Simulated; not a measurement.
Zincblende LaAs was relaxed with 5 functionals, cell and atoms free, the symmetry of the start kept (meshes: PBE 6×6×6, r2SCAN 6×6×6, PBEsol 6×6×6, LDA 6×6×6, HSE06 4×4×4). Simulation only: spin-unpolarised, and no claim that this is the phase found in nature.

The HSE06 result:
```cif
data_structure
_symmetry_space_group_name_H-M 'F-43m'
_symmetry_Int_Tables_number 216
_cell_length_a 6.7961
_cell_length_b 6.7961
_cell_length_c 6.7961
_cell_angle_alpha 90.000
_cell_angle_beta 90.000
_cell_angle_gamma 90.000
_cell_volume 313.90
loop_
_atom_site_label
_atom_site_type_symbol
_atom_site_symmetry_multiplicity
_atom_site_Wyckoff_symbol
_atom_site_fract_x
_atom_site_fract_y
_atom_site_fract_z
_atom_site_occupancy
La1 La 4 a 0.00000 0.00000 0.00000 1
As1 As 4 d 0.25000 0.25000 0.75000 1
```

The symmetry is F-43m (No. 216, cubic); conventional cell a = 6.796 Å, 39.24 Å³ an atom. Around La lie 4 As at 2.94 Å; around As lie 4 La at 2.94 Å.

(1) What lattice does PBEsol give?

(2) How does the cell change with LDA?

(3) Held at the r2SCAN cell, what mean stress do LDA and PBE find, and does its sign point to their own minimum?

Answers

(1) a = 6.718 Å; the volume differs by -3.4 % from HSE06's. La has 4 As at 2.91 Å; As has 4 La at 2.91 Å.

(2) a = 6.661 Å; the volume differs by -5.8 % from HSE06's. Around La lie 4 As at 2.88 Å; around As lie 4 La at 2.88 Å.

(3) Yes. LDA -2.62 GPa, and its relaxed volume is -6.0 % from r2SCAN's; PBE +0.15 GPa, and its relaxed volume is +0.4 % from r2SCAN's. Compression counts positive, so a positive stress asks for a larger cell.

Wall times with 2 atoms in the input: LDA single point, 2.2 s; PBE band structure, 3.4 s; LDA relaxation, 6.2 s; PBEsol relaxation, 6.5 s; PBE relaxation, 11 s; r2SCAN relaxation, 11 s; HSE06 relaxation, 66 s. They ran on 2 threads of Arm Neoverse V1. Launch command: `dft run input.yaml --threads 2 --pin off --max-ram 2211MiB --backend cpu --events-out ev --progress --plain --runs-dir out`. Each time covers all that its run computed. The hosts were shared, and the program was a development build.
